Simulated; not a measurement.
The calculation used DFT PBE, scalar-relativistic, plane waves, PAW. Settings: cutoff 420 eV, Γ-centred meshes spaced at most about 0.3 Å⁻¹, and about 0.25 Å⁻¹ or finer for metals (2π included), Gaussian smearing. No spin polarisation.

These are static total energies at zero pressure.

Question: Which of these relaxed structures of NbIn2Se3 is the lowest in energy?
A.

```
Nb In Se
1.0
     5.58736    0.00000    0.00000
     0.00000    5.58736    0.00000
     0.00000    0.00000    9.73209
Nb In Se
1 2 3
Cartesian
  2.7937 2.7937 4.8660
  2.7937 0.0000 4.8660
  0.0000 2.7937 4.8660
  2.7937 2.7937 0.0000
  2.7937 2.7937 7.2660
  2.7937 2.7937 2.4660
```

B.

```
Nb In Se
1.0
     5.54237    0.00000    0.00000
    -2.77119    4.79983    0.00000
     0.00000    0.00000    8.69915
Nb In Se
1 2 3
Direct
  0.00000 0.00000 0.00000
  0.00000 0.00000 0.32770
  0.00000 0.00000 0.67230
  0.50000 0.00000 0.00000
  0.00000 0.50000 0.00000
  0.50000 0.50000 0.00000
```

Answer: A. The other, B, lies 182 meV/atom higher. Forms: A P4/mmm; B P6/mmm. Counting Se atoms around In and Nb (those within 1.25 times the shortest such distance or 1.15 times the sum of covalent radii; the shortest distance is added where it is long for a bond): A has Nb 2, In 4 from 3.7 Å; B has Nb 6, In 6 from 4.0 Å. A holds Se–Se units of three or more atoms (shortest 2.47 Å); in B the shortest Se–Se distance is 2.77 Å, near bonding range too. Both come from invented guesses. The lowest form computed isn't among them: it has space group P-3m1 (No. 164), 26.4 Å³/atom and lies 0.68 eV/atom below the best shown. Even the lowest of the cells shown lies +0.20 eV/atom against the elements.

In P4/mmm, P6/mmm an odd number of electrons in the primitive cell allows no gap without spin; a larger cell or a magnetic state could open one. A magnetic state wasn't ruled out in cells without spin, among them P4/mmm, P6/mmm. Cells relaxed within their symmetry can be saddle points. Some types were kept out of the candidates beforehand, so the set may lack a known form.
